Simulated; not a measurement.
# SiOs: LDA, GGA and meta-GGA on one cell

How much do pressure and electronic structure of SiOs hang on the functional? The cell is held and solved under LDA, PBEsol, r²SCAN. Some runs scale the volume too.

Method: DFT, scalar-relativistic, functionals as named in each step.

1 further run of the same task is left out (set aside as unsound or not needed).

## Step 1: The system as given

Symmetry: F-43m, No. 216, cubic system. The conventional cell has a = 5.375 Å, b = 5.375 Å, c = 5.375 Å, α = 90.00°, β = 90.00°, γ = 90.00°. Os (site symmetry -43m) is surrounded by 4 Si at 2.33 Å. Around Si (site symmetry -43m) lie 4 Os at 2.33 Å.

Coordinates:

```cif
data_structure
_symmetry_space_group_name_H-M 'F-43m'
_symmetry_Int_Tables_number 216
_cell_length_a 5.3754
_cell_length_b 5.3754
_cell_length_c 5.3754
_cell_angle_alpha 90.000
_cell_angle_beta 90.000
_cell_angle_gamma 90.000
_cell_volume 155.33
loop_
_atom_site_label
_atom_site_type_symbol
_atom_site_symmetry_multiplicity
_atom_site_Wyckoff_symbol
_atom_site_fract_x
_atom_site_fract_y
_atom_site_fract_z
_atom_site_occupancy
Os1 Os 4 a 0.00000 0.00000 0.00000 1
Si1 Si 4 d 0.25000 0.25000 0.75000 1
```

The file gives the conventional cell by its symmetry; the runs use the cell typed in the input.

Atoms are numbered in the order of the input: Os1, Si2.

## Step 2: LDA, LAPW

File input.yaml:

```yaml
crystal:
  lattice:
    - [0.0, 2.6877214047, 2.6877214047]
    - [2.6877214047, 0.0, 2.6877214047]
    - [2.6877214047, 2.6877214047, 0.0]
  atoms:
    - { symbol: Os, position: [0.0, 0.0, 0.0] }
    - { symbol: Si, position: [0.25, 0.25, 0.25] }
kpoints:
  mp_grid: { grid: [11, 11, 11] }
  band_path:
    path:
      - [0.0, 0.0, 0.0]
      - [-0.5, -0.5, 0.0]
      - [-0.375, -0.375, 0.25]
      - [-0.375, 0.0, 0.375]
      - [0.0, 0.0, 0.0]
      - [0.0, 0.0, 0.5]
      - [-0.5, -0.25, 0.25]
      - [-0.5, -0.5, 0.0]
    npoints: 5
scf:
  occupations: { method: fermi_dirac, width: 0.03 }
hamiltonian:
  xc: lda
  pseudopotentials: { kind: all_electron, lapw: { basis_error: 0.001 } }
output:
  forces: true
  stress: true
  eigenvalues: true
```

The program printed (excerpt; [...] marks lines left out):

```text
LAPW: plane waves up to 9.179 Å⁻¹, error target 1.0e-3 eV per atom; small_component_spin mean_spin; Si in spheres of 1.034 Å, 12 of its electrons in bands, Dirac shells []; Os in spheres of 1.294 Å, 46 of its electrons in bands, Dirac shells []
[...]
Pseudopotentials: kind: all_electron
Pseudopotential: Os, LAPW, valence charge 46, Koelling and Harmon's equation, gaussian nucleus
Pseudopotential: Si, LAPW, valence charge 12, Koelling and Harmon's equation, gaussian nucleus
Functional definition: SPW92
[...]
Crystal: 2 atoms, lattice volume = 38.831 Å³
Basis set: ecut = 321.02208251772106 eV, 531 PW (Γ), exchange–correlation at level 2
Bands: 35, of which v1, the nominal top of the filled ones, is band 29 counted from 1 (28 counted from 0)
Symmetry: 24 space group operations
Space group: F-43m (ITA 216), of the structure as read, at distance tolerance 3.4e-5 Å
k-points: 56 of 1331 (time reversal used)
[...]
SCF iter   1: F=—  HF=-477023.936097 eV  |F-HF|=—  |Δ(HF+E_count)|=         —  Δρ=4.33e-2  dr2=7.79e-1  ethr=1.34e-3  ⟨swp⟩=2.0  Hψ=11967  notcnv=0
[...]
the basis was enlarged: its passes take 295.8 KiB over the memory plan, 1 of 1 planned eigensolver slots
[...]
SCF iter   7: F=-477023.656054 eV  HF=-477023.656054 eV  |F-HF|=1.23e-8  |Δ(HF+E_count)|=   9.26e-7  Δρ=1.87e-5  dr2=5.47e-8  ethr=6.19e-9  ⟨swp⟩=2.0  Hψ=5554  notcnv=0
[...]
NSCF: frozen V_eff on 36 k-points
SCF converged after 7 iterations
Free energy (F): -477023.656054 eV
[...]
E sigma→0 (E₀):  -477023.654900 eV
Entropy (-TS):   -0.002308 eV (-1.154 meV/atom)
Fermi energy:    13.720300 eV
[...]
--- Forces (eV/Å), atoms counted from 1 ---
  atom   1  Os     0.00000000     0.00000000     0.00000000
  atom   2  Si    -0.00000000     0.00000000    -0.00000000
[...]
--- Stress (GPa, compression-positive) ---
       -6.938957       0.000000       0.000000
        0.000000      -6.938957      -0.000000
        0.000000      -0.000000      -6.938957
  P = ⅓ Tr σ = -6.9390 GPa (-69.390 kbar)
--- Band table (eV; the first three rows and the last of 56) ---
[...]
```

Wall time 37 s (1 thread, shared host).

This run gives: pressure -6.94 GPa; no gap.

## Step 3: LDA, PAW

Edit input.yaml of step 2 so:

```diff
@@ -25,3 +25,3 @@
   xc: lda
-  pseudopotentials: { kind: all_electron, lapw: { basis_error: 0.001 } }
+  pseudopotentials: { kind: paw }
 output:
@@ -30 +30,2 @@
   eigenvalues: true
+  efg: { contact_densities: true }
```

The program printed (excerpt; [...] marks lines left out):

```text
Os: output.efg is read without spin–orbit coupling, which moves field gradients at and beside such atoms by some per cent and up to a factor of two; PAW files take it under magnetization.noncollinear and magnetization.spin_orbit
[...]
Pseudopotentials: kind: paw
Pseudopotential: Os, paw, valence charge 16, recommended cutoff 420 eV (normal)
Pseudopotential: Si, paw, valence charge 4, recommended cutoff 420 eV (normal)
[... 1 set-up line as earlier in the session ...]
[...]
Crystal: 2 atoms, lattice volume = 38.831 Å³
Basis set: ecut = 420 eV, 749 PW (Γ)
Bands: 14, of which v1, the nominal top of the filled ones, is band 10 counted from 1 (9 counted from 0)
[... 2 set-up lines as earlier in the session ...]
k-points: 56 of 1331 (time reversal used)
[...]
--- Forces (eV/Å), atoms counted from 1 ---
  atom   1  Os     0.00000000    -0.00000000    -0.00000000
  atom   2  Si    -0.00000000     0.00000000    -0.00000000
[...]
--- Stress (GPa, compression-positive) ---
       -6.923723       0.000000       0.000000
       -0.000000      -6.923723      -0.000000
        0.000000      -0.000000      -6.923723
  P = ⅓ Tr σ = -6.9237 GPa (-69.237 kbar)
--- PAW observables at the nuclei: V_zz in 10²¹ V/m², potentials from the cell's mean, atoms counted from 1 ---
  atom   1  Os V_zz =    +0.000000   η = 0.0000   by run symmetry: forbidden
            electrostatic potential = -15453.177708 V   contact ρ = 10272490.057969 e/Å³
  atom   2  Si V_zz =    -0.000000   η = 0.0000   by run symmetry: forbidden
            electrostatic potential = -1366.217659 V   contact ρ = 12693.696690 e/Å³
--- Band table (eV; the first three rows and the last of 56) ---
  k-point 0: bands = ["-74.1049", "-33.5564", "-33.5564", "-33.5564", "1.0147", "7.5880", "7.5880", "7.5880", "9.8872", "9.8872", "17.2618", "18.3882", "18.3882", "18.3882"]
[...]
```

Wall time 5.9 s (1 thread, shared host).

Result: pressure -6.92 GPa; no gap.

## Step 4: PBEsol, LAPW

Edit input.yaml of step 3 so:

```diff
@@ -24,4 +24,4 @@
 hamiltonian:
-  xc: lda
-  pseudopotentials: { kind: paw }
+  xc: pbesol
+  pseudopotentials: { kind: all_electron, lapw: { basis_error: 0.001 } }
 output:
@@ -30,2 +30 @@
   eigenvalues: true
-  efg: { contact_densities: true }
```

The program printed (excerpt; [...] marks lines left out):

```text
LAPW: plane waves up to 9.175 Å⁻¹, error target 1.0e-3 eV per atom; small_component_spin mean_spin; Si in spheres of 1.033 Å, 12 of its electrons in bands, Dirac shells []; Os in spheres of 1.294 Å, 46 of its electrons in bands, Dirac shells []
[...]
[... 3 set-up lines as earlier in the session ...]
Functional definition: PBEsol
[...]
Crystal: 2 atoms, lattice volume = 38.831 Å³
Basis set: ecut = 320.7388827624876 eV, 531 PW (Γ), exchange–correlation at level 2
Bands: 35, of which v1, the nominal top of the filled ones, is band 29 counted from 1 (28 counted from 0)
[... 2 set-up lines as earlier in the session ...]
[...]
the basis was enlarged: its passes take 443.9 KiB over the memory plan, 1 of 1 planned eigensolver slots
[...]
SCF iter   7: F=-477168.853369 eV  HF=-477168.853369 eV  |F-HF|=1.40e-9  |Δ(HF+E_count)|=   9.48e-7  Δρ=1.39e-5  dr2=3.80e-8  ethr=7.14e-9  ⟨swp⟩=2.0  Hψ=5554  notcnv=0
[...]
NSCF: frozen V_eff on 36 k-points
SCF converged after 7 iterations
Free energy (F): -477168.853369 eV
[...]
E sigma→0 (E₀):  -477168.852265 eV
Entropy (-TS):   -0.002207 eV (-1.103 meV/atom)
Fermi energy:    13.875612 eV
[...]
--- Forces (eV/Å), atoms counted from 1 ---
  atom   1  Os     0.00000000    -0.00000000     0.00000000
  atom   2  Si    -0.00000000     0.00000000    -0.00000000
[...]
--- Stress (GPa, compression-positive) ---
       -4.146426       0.000000       0.000000
        0.000000      -4.146426      -0.000000
        0.000000      -0.000000      -4.146426
  P = ⅓ Tr σ = -4.1464 GPa (-41.464 kbar)
--- Band table (eV; the first three rows and the last of 56) ---
[...]
```

Run time: 39 s. Hardware: 1 thread, shared host.

Result: pressure -4.15 GPa; no gap.

## Step 5: PBEsol, PAW

Edit input.yaml of step 4 so:

```diff
@@ -25,3 +25,3 @@
   xc: pbesol
-  pseudopotentials: { kind: all_electron, lapw: { basis_error: 0.001 } }
+  pseudopotentials: { kind: paw }
 output:
@@ -30 +30,2 @@
   eigenvalues: true
+  efg: { contact_densities: true }
```

The program printed (excerpt; [...] marks lines left out):

```text
Os: output.efg is read without spin–orbit coupling, which moves field gradients at and beside such atoms by some per cent and up to a factor of two; PAW files take it under magnetization.noncollinear and magnetization.spin_orbit
[...]
[... 4 set-up lines as earlier in the session ...]
[...]
Crystal: 2 atoms, lattice volume = 38.831 Å³
Basis set: ecut = 420 eV, 749 PW (Γ), exchange–correlation on 54×54×54 points (8 copies of the dense FFT grid, shifted against one another)
Bands: 14, of which v1, the nominal top of the filled ones, is band 10 counted from 1 (9 counted from 0)
[... 2 set-up lines as earlier in the session ...]
[...]
--- Forces (eV/Å), atoms counted from 1 ---
  atom   1  Os     0.00000000     0.00000000    -0.00000000
  atom   2  Si    -0.00000000     0.00000000    -0.00000000
[...]
--- Stress (GPa, compression-positive) ---
       -4.119228       0.000000       0.000000
        0.000000      -4.119228      -0.000000
        0.000000      -0.000000      -4.119228
  P = ⅓ Tr σ = -4.1192 GPa (-41.192 kbar)
--- PAW observables at the nuclei: V_zz in 10²¹ V/m², potentials from the cell's mean, atoms counted from 1 ---
  atom   1  Os V_zz =    -0.000000   η = 0.0000   by run symmetry: forbidden
            electrostatic potential = -15452.977811 V   contact ρ = 10298575.885313 e/Å³
  atom   2  Si V_zz =    +0.000000   η = 0.0000   by run symmetry: forbidden
            electrostatic potential = -1365.938696 V   contact ρ = 12763.215076 e/Å³
--- Band table (eV; the first three rows and the last of 56) ---
  k-point 0: bands = ["-73.8947", "-33.3909", "-33.3909", "-33.3909", "1.1558", "7.7414", "7.7414", "7.7414", "10.0382", "10.0382", "17.4670", "18.5326", "18.5326", "18.5326"]
[...]
```

Run time: 6.1 s. Hardware: 1 thread, shared host.

In short: pressure -4.12 GPa; no gap.

## Step 6: r²SCAN, LAPW

Edit input.yaml of step 5 so:

```diff
@@ -24,4 +24,4 @@
 hamiltonian:
-  xc: pbesol
-  pseudopotentials: { kind: paw }
+  xc: r2scan
+  pseudopotentials: { kind: all_electron, lapw: { basis_error: 0.001 } }
 output:
@@ -30,2 +30 @@
   eigenvalues: true
-  efg: { contact_densities: true }
```

The program printed (excerpt; [...] marks lines left out):

```text
LAPW: plane waves up to 9.173 Å⁻¹, error target 1.0e-3 eV per atom; small_component_spin mean_spin; Si in spheres of 1.033 Å, 12 of its electrons in bands, Dirac shells []; Os in spheres of 1.295 Å, 46 of its electrons in bands, Dirac shells []
[...]
[... 3 set-up lines as earlier in the session ...]
Functional definition: r2SCAN
[...]
Crystal: 2 atoms, lattice volume = 38.831 Å³
Basis set: ecut = 320.6028339898216 eV, 531 PW (Γ), exchange–correlation at level 3
Bands: 35, of which v1, the nominal top of the filled ones, is band 29 counted from 1 (28 counted from 0)
[... 2 set-up lines as earlier in the session ...]
[...]
the basis was enlarged: its passes take 2.0 MiB over the memory plan, 1 of 1 planned eigensolver slots
[...]
SCF iter   8: F=-477373.315556 eV  HF=-477373.315556 eV  |F-HF|=5.36e-9  |Δ(HF+E_count)|=   3.75e-7  Δρ=2.83e-6  dr2=1.40e-9  dr2_τ=3.19e-9  ethr=2.76e-10  ⟨swp⟩=3.0  Hψ=5894  notcnv=0
[...]
NSCF: frozen V_eff on 36 k-points
SCF converged after 8 iterations
Free energy (F): -477373.315556 eV
[...]
E sigma→0 (E₀):  -477373.314983 eV
Entropy (-TS):   -0.001147 eV (-0.573 meV/atom)
Fermi energy:    13.860230 eV
[...]
--- Forces (eV/Å), atoms counted from 1 ---
  atom   1  Os     0.00000000    -0.00000000    -0.00000000
  atom   2  Si    -0.00000000     0.00000000     0.00000000
[...]
--- Stress (GPa, compression-positive) ---
       -2.711241      -0.000000       0.000000
       -0.000000      -2.711241      -0.000000
        0.000000      -0.000000      -2.711241
  P = ⅓ Tr σ = -2.7112 GPa (-27.112 kbar)
--- Band table (eV; the first three rows and the last of 56) ---
[...]
```

Wall time 48 s (1 thread, shared host).

Result: pressure -2.71 GPa; no gap.

## Step 7: r²SCAN, PAW

Edit input.yaml of step 6 so:

```diff
@@ -25,3 +25,3 @@
   xc: r2scan
-  pseudopotentials: { kind: all_electron, lapw: { basis_error: 0.001 } }
+  pseudopotentials: { kind: paw }
 output:
@@ -30 +30,2 @@
   eigenvalues: true
+  efg: { contact_densities: true }
```

The program printed (excerpt; [...] marks lines left out):

```text
Os: output.efg is read without spin–orbit coupling, which moves field gradients at and beside such atoms by some per cent and up to a factor of two; PAW files take it under magnetization.noncollinear and magnetization.spin_orbit
[...]
[... 1 set-up line as earlier in the session ...]
Pseudopotential: Os, paw, valence charge 16, recommended cutoff 500 eV (meta_gga)
Pseudopotential: Si, paw, valence charge 4, recommended cutoff 500 eV (meta_gga)
[... 1 set-up line as earlier in the session ...]
[...]
Crystal: 2 atoms, lattice volume = 38.831 Å³
Basis set: ecut = 500 eV, 965 PW (Γ), exchange–correlation on 120×120×120 points (64 copies of the dense FFT grid, shifted against one another)
Bands: 14, of which v1, the nominal top of the filled ones, is band 10 counted from 1 (9 counted from 0)
[... 2 set-up lines as earlier in the session ...]
[...]
--- Forces (eV/Å), atoms counted from 1 ---
  atom   1  Os     0.00000000    -0.00000000     0.00000000
  atom   2  Si    -0.00000000     0.00000000    -0.00000000
[...]
--- Stress (GPa, compression-positive) ---
       -2.695637       0.000000       0.000000
        0.000000      -2.695637      -0.000000
        0.000000      -0.000000      -2.695637
  P = ⅓ Tr σ = -2.6956 GPa (-26.956 kbar)
--- PAW observables at the nuclei: V_zz in 10²¹ V/m², potentials from the cell's mean, atoms counted from 1 ---
  atom   1  Os V_zz =    -0.000000   η = 0.0000   by run symmetry: forbidden
            electrostatic potential = -15453.142065 V   contact ρ = 10306892.266522 e/Å³
  atom   2  Si V_zz =    -0.000000   η = 0.0000   by run symmetry: forbidden
            electrostatic potential = -1365.536748 V   contact ρ = 12790.723808 e/Å³
--- Band table (eV; the first three rows and the last of 56) ---
  k-point 0: bands = ["-75.7782", "-34.6960", "-34.6960", "-34.6960", "0.7353", "7.5767", "7.5767", "7.5767", "9.9547", "9.9547", "18.2986", "18.9582", "18.9582", "18.9582"]
[...]
```

Run time: 11 s. Hardware: 1 thread, shared host.

Result: pressure -2.70 GPa; no gap.

## Step 8: r²SCAN, LAPW, volume × 0.96

File input.yaml:

```yaml
crystal:
  lattice:
    - [0.0, 2.6513963923, 2.6513963923]
    - [2.6513963923, 0.0, 2.6513963923]
    - [2.6513963923, 2.6513963923, 0.0]
  atoms:
    - { symbol: Os, position: [0.0, 0.0, 0.0] }
    - { symbol: Si, position: [0.25, 0.25, 0.25] }
kpoints:
  mp_grid: { grid: [11, 11, 11] }
scf:
  occupations: { method: fermi_dirac, width: 0.03 }
hamiltonian:
  xc: r2scan
  pseudopotentials: { kind: all_electron, lapw: { basis_error: 0.001 } }
output:
  forces: true
  stress: true
  eigenvalues: true
```

The program printed (excerpt; [...] marks lines left out):

```text
LAPW: plane waves up to 9.340 Å⁻¹, error target 1.0e-3 eV per atom; small_component_spin mean_spin; Si in spheres of 1.019 Å, 12 of its electrons in bands, Dirac shells []; Os in spheres of 1.277 Å, 46 of its electrons in bands, Dirac shells []
[...]
[... 4 set-up lines as earlier in the session ...]
[...]
Crystal: 2 atoms, lattice volume = 37.278 Å³
Basis set: ecut = 332.35295395417717 eV, 531 PW (Γ), exchange–correlation at level 3
Bands: 35, of which v1, the nominal top of the filled ones, is band 29 counted from 1 (28 counted from 0)
[... 1 set-up line as earlier in the session ...]
Space group: F-43m (ITA 216), of the structure as read, at distance tolerance 3.3e-5 Å
[...]
the basis was enlarged: its passes take 1.9 MiB over the memory plan, 1 of 1 planned eigensolver slots
[...]
SCF iter   8: F=-477373.313421 eV  HF=-477373.313421 eV  |F-HF|=3.96e-9  |Δ(HF+E_count)|=   2.59e-7  Δρ=2.68e-6  dr2=1.16e-9  dr2_τ=2.66e-9  ethr=2.28e-10  ⟨swp⟩=3.0  Hψ=5894  notcnv=0
[...]
SCF converged after 8 iterations
Free energy (F): -477373.313421 eV
[...]
E sigma→0 (E₀):  -477373.312878 eV
Entropy (-TS):   -0.001086 eV (-0.543 meV/atom)
Fermi energy:    14.626027 eV
[...]
--- Forces (eV/Å), atoms counted from 1 ---
  atom   1  Os     0.00000000    -0.00000000     0.00000000
  atom   2  Si    -0.00000000     0.00000000     0.00000000
[...]
--- Stress (GPa, compression-positive) ---
        3.373126      -0.000000       0.000000
       -0.000000       3.373126      -0.000000
        0.000000      -0.000000       3.373126
  P = ⅓ Tr σ = 3.3731 GPa (33.731 kbar)
--- Band table (eV; the first three rows and the last of 56) ---
[...]
```

It took 42 s on 1 thread, shared host.

This run gives: pressure 3.37 GPa; no gap.

## Step 9: r²SCAN, PAW, volume × 0.96

Edit input.yaml of step 8 so:

```diff
@@ -14,3 +14,3 @@
   xc: r2scan
-  pseudopotentials: { kind: all_electron, lapw: { basis_error: 0.001 } }
+  pseudopotentials: { kind: paw }
 output:
@@ -19 +19,2 @@
   eigenvalues: true
+  efg: { contact_densities: true }
```

The program printed (excerpt; [...] marks lines left out):

```text
Os: output.efg is read without spin–orbit coupling, which moves field gradients at and beside such atoms by some per cent and up to a factor of two; PAW files take it under magnetization.noncollinear and magnetization.spin_orbit
[...]
[... 4 set-up lines as earlier in the session ...]
[...]
Crystal: 2 atoms, lattice volume = 37.278 Å³
Basis set: ecut = 500 eV, 941 PW (Γ), exchange–correlation on 120×120×120 points (64 copies of the dense FFT grid, shifted against one another)
Bands: 14, of which v1, the nominal top of the filled ones, is band 10 counted from 1 (9 counted from 0)
[... 2 set-up lines as earlier in the session ...]
[...]
--- Forces (eV/Å), atoms counted from 1 ---
  atom   1  Os     0.00000000    -0.00000000     0.00000000
  atom   2  Si    -0.00000000     0.00000000     0.00000000
[...]
--- Stress (GPa, compression-positive) ---
        3.412366       0.000000       0.000000
       -0.000000       3.412366      -0.000000
        0.000000      -0.000000       3.412366
  P = ⅓ Tr σ = 3.4124 GPa (34.124 kbar)
--- PAW observables at the nuclei: V_zz in 10²¹ V/m², potentials from the cell's mean, atoms counted from 1 ---
  atom   1  Os V_zz =    -0.000000   η = 0.0000   by run symmetry: forbidden
            electrostatic potential = -15453.995800 V   contact ρ = 10306901.823952 e/Å³
  atom   2  Si V_zz =    -0.000000   η = 0.0000   by run symmetry: forbidden
            electrostatic potential = -1366.513780 V   contact ρ = 12790.808181 e/Å³
--- Band table (eV; the first three rows and the last of 56) ---
  k-point 0: bands = ["-75.1140", "-34.0517", "-34.0517", "-34.0517", "1.1520", "8.0737", "8.0737", "8.0737", "10.5312", "10.5312", "19.2120", "19.7531", "19.7531", "19.7531"]
[...]
```

Wall time 8.4 s (1 thread, shared host).

Result: pressure 3.41 GPa; no gap.

## Step 10: Comparison

```
                        run  pressure (GPa)  SCF cycles, all passes
                  LDA, LAPW           -6.94                       7
                   LDA, PAW           -6.92                       6
               PBEsol, LAPW           -4.15                       7
                PBEsol, PAW           -4.12                       6
               r²SCAN, LAPW           -2.71                       8
                r²SCAN, PAW           -2.70                       6
r²SCAN, LAPW, volume × 0.96            3.37                       8
 r²SCAN, PAW, volume × 0.96            3.41                       6
```

## Step 11: What came out

```
                             quantity      value
                 pressure, LDA (LAPW)  -6.94 GPa
              pressure, PBEsol (LAPW)  -4.15 GPa
              pressure, r²SCAN (LAPW)  -2.71 GPa
pressure, r²SCAN, LAPW, volume × 0.96   3.37 GPa
```

In words: At the same cell the pressure rises in the order LDA (-6.9 GPa) < PBEsol (-4.1 GPa) < r²SCAN (-2.7 GPa) (LAPW): the lower it is, the smaller the cell that the functional wants. A straight line through the two r²SCAN volumes puts zero pressure near 19.07 Å³/atom. Over the pairs set side by side here (LDA, PBEsol, r²SCAN, r²SCAN), PAW stays within 0.04 GPa of LAPW. Spin-orbit coupling is left out, though the cell holds Os; in elements this heavy it can shift bands and gaps by tenths of an eV.
